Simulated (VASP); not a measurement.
Crystal: InGaAs2.

```
CELL_PARAMETERS angstrom
0.00000 5.86000 5.86000
5.86000 0.00000 5.86000
5.86000 5.86000 0.00000
ATOMIC_POSITIONS crystal
In 0.00000 0.00000 0.00000
In 0.00000 0.50000 0.00000
In 0.50000 0.50000 0.00000
In 0.50000 0.50000 0.50000
Ga 0.00000 0.00000 0.50000
Ga 0.00000 0.50000 0.50000
Ga 0.50000 0.00000 0.00000
Ga 0.50000 0.00000 0.50000
As 0.12500 0.12500 0.12500
As 0.12500 0.12500 0.62500
As 0.12500 0.62500 0.12500
As 0.12500 0.62500 0.62500
As 0.62500 0.12500 0.12500
As 0.62500 0.12500 0.62500
As 0.62500 0.62500 0.12500
As 0.62500 0.62500 0.62500
```

The cell comes from a database or a generator and needn't be the stable form of this composition.

* Program: VASP 6.6.1
* Task: relaxation of cell and atoms
* Functional: PBEsol
* Potentials or basis: VASP PAW PBE potentials, release 64 (In_d, Ga_d, As)
* Cutoff: 520 eV
* k mesh: 4 × 4 × 4
* Occupations: gaussian, width 0.03 eV
* Spin: no spin polarisation

At the start: pressure 1.4 GPa; volume 25.15 Å³/atom.

Task: How do energy, volume and symmetry change on relaxing?

Result: Over 9 steps the energy falls by 35.4 meV/atom and the volume is 25.44 Å³/atom (+1.1 %); space group Ima2 (No. 46, to 0.05 Å).

Step by step:
```tsv
step	energy change (eV)	largest force (eV/Å)	pressure (GPa)	volume (Å³)
1	0.0000	1.3611	1.43	402.46
2	-0.4410	0.5340	-1.03	415.67
3	-0.4623	0.3641	-1.57	419.29
4	-0.5629	0.1186	0.09	406.49
5	-0.5630	0.1213	0.04	406.85
6	-0.5658	0.0461	0.01	406.94
7	-0.5663	0.0324	0.00	406.98
8	-0.5663	0.0338	0.00	406.99
9	-0.5665	0.0072	0.00	406.97
```

Final structure:
```yaml
crystal:
  lattice:
    - [0.00000, 5.88345, 5.88345]
    - [5.87306, -0.00271, 5.88616]
    - [5.87306, 5.88616, -0.00271]
  atoms:
    - { symbol: In, position: [0.99995, 0.00114, 0.99896] }
    - { symbol: In, position: [0.00076, 0.49924, 0.99924] }
    - { symbol: In, position: [0.50076, 0.49924, 0.99924] }
    - { symbol: In, position: [0.49995, 0.49896, 0.50114] }
    - { symbol: Ga, position: [0.00011, 0.99989, 0.49989] }
    - { symbol: Ga, position: [0.99984, 0.49995, 0.50036] }
    - { symbol: Ga, position: [0.49984, 0.00036, 0.99995] }
    - { symbol: Ga, position: [0.50011, 0.99989, 0.49989] }
    - { symbol: As, position: [0.13497, 0.11507, 0.13482] }
    - { symbol: As, position: [0.12957, 0.12974, 0.61112] }
    - { symbol: As, position: [0.11966, 0.61987, 0.14081] }
    - { symbol: As, position: [0.11514, 0.63482, 0.61507] }
    - { symbol: As, position: [0.61514, 0.11507, 0.13482] }
    - { symbol: As, position: [0.62957, 0.11112, 0.62974] }
    - { symbol: As, position: [0.61966, 0.64081, 0.11987] }
    - { symbol: As, position: [0.63497, 0.63482, 0.61507] }
```

Caveat: the PAW data sets were made with another functional, which shifts forces and pressure a little.

Time and hardware: the PBEsol cell relaxation behind this (16 atoms in its input) took 58 min (wall time) on one MPI rank of AMD EPYC 9R45 (Zen 5). The command was `mpirun -np 1 vasp_std > vasp.out`. The host was shared with other jobs, which can slow a run.
